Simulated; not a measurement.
# BeS: changes ranked by their effect on the pressure

```
CELL_PARAMETERS angstrom
0.00000 2.31446 2.31446
2.31446 0.00000 2.31446
2.31446 2.31446 0.00000
ATOMIC_POSITIONS crystal
Be 0.00000 0.00000 0.00000
S 0.50000 0.50000 0.50000
```

Atoms are numbered in the order listed.

The conventional cell has a = 4.629 Å, b = 4.629 Å, c = 4.629 Å, α = 90.00°, β = 90.00°, γ = 90.00°. Around Be (atom 1) lie 6 S at 2.31 Å. Around S (atom 2) lie 6 Be at 2.31 Å.

The structure comes from a relaxation in the same program, started in the rocksalt type, and has space group Fm-3m. Whether it is a known phase or the ground state wasn't checked.

Level of theory: DFT, PBE, all-electron LAPW, scalar-relativistic.

Sampling and basis: a Γ-centred 13×13×13 k mesh, Fermi–Dirac smearing of 0.08 eV, basis error target 1 meV/atom, no spin polarisation.

In this reference run the pressure is 0.0 GPa (positive in compression). Each change below is made alone, on the same k mesh, with fractional coordinates held unless an atom is moved; x, y and z are the Cartesian axes.

Question: One change shifts the pressure by 0.0 GPa. Which?
A. volume scaled by 0.975
B. functional r2scan
C. volume scaled by 1.025
D. no relativity
E. functional lda

Answer: D. The others give: functional lda, -5.2 GPa; volume scaled by 1.025, -2.5 GPa; volume scaled by 0.975, +2.9 GPa; functional r2scan, +0.4 GPa.

Timing: 6 timed runs behind this (inputs of 2 atoms) took 4.4 to 7.3 s of wall time each (median 4.8 s), on one thread of Arm Neoverse V1. Launch command: `dft run input.yaml --threads 1 --pin off --max-ram 2048MiB --backend cpu --events-out ev --progress --plain --runs-dir out`. The hosts were shared with other jobs. The program was a development build.
